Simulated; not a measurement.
Computed with DFT PBE, scalar-relativistic, plane waves, PAW. Cutoff 420 eV, Γ-centred meshes of about 0.25 Å⁻¹ or finer for metals and 0.3 Å⁻¹ for insulators (2π included), Gaussian smearing. No spin polarisation.

These are static total energies at zero pressure.

Two relaxed structures of Cu3Te3As:

A.

```
Cu Te As
1.0
    -2.67699    2.71739    5.17116
     2.67699   -2.71739    5.17116
     2.67699    2.71739   -5.17116
Cu Te As
3 3 1
Direct
  0.26533 0.26533 0.00000
  0.73467 0.73467 0.00000
  0.50000 0.00000 0.50000
  0.00000 0.00000 0.00000
  0.24289 0.74289 0.50000
  0.75711 0.25711 0.50000
  0.50000 0.50000 0.00000
```

B.

```
Cu Te As
1.0
     3.86359    0.00000    0.00000
     0.00000    3.86359    0.00000
     0.00000    0.00000   10.18945
Cu Te As
3 3 1
Direct
  0.00000 0.00000 0.73273
  0.00000 0.00000 0.26727
  0.50000 0.50000 0.00000
  0.00000 0.00000 0.00000
  0.50000 0.50000 0.73263
  0.50000 0.50000 0.26737
  0.00000 0.00000 0.50000
```

Problem. Which would you expect to be lower, and how large is the difference?

Solution. A is lower, by 44 meV/atom. A has space group Immm (No. 71), 21.5 Å³/atom and no gap on its mesh; B has space group P4/mmm (No. 123), 21.7 Å³/atom and no gap. Counting Cu or Te atoms around As (for each partner element, those within 1.25 times its shortest distance or 1.15 times the sum of covalent radii, where it is the nearest in units of that sum or under 1.3), A has As 4 and B has As 2. Even the lower one lies +0.16 eV/atom against the reference forms of the elements (uncorrected), so neither is stable at this level. In A, around Cu on a site of symmetry mm2 lie 1 As at 2.43 Å and 5 Te at 2.69–2.74 Å; Te on a site of symmetry mmm has 4 Cu at 2.72–2.74 Å; As has 2 Cu at 2.43 Å and 2 Cu at 2.68 Å; 2 more sites not described. In B, Cu on a site of symmetry 4mm is surrounded by 1 As at 2.37 Å and 5 Te at 2.72–2.73 Å; around Te on a site of symmetry 4/mmm lie 6 Cu at 2.72–2.73 Å; around As lie 2 Cu at 2.37 Å; 2 more sites not described. Both come from trial cells of a structure search, whose lowest cell (Pm, 25.0 Å³/atom) lies 88 meV/atom below the lower of the two.

These runs have no spin–orbit coupling, which can matter for Te. Cells relaxed within their symmetry can be saddle points. Some types were kept out of the candidates beforehand, so the set may lack a known form.

Timing: 3 of the runs behind this (PBE cell relaxation; inputs of 7 atoms) needed 2.2 to 5.4 min of wall time each, on 1 to 4 threads of Arm Neoverse V1. Launch command of the longest: `dft run input.yaml --threads 4 --pin off --max-ram 10240MiB --backend cpu --events-out ev --progress --plain --runs-dir out`. The hosts were shared with other jobs. The program was a development build.
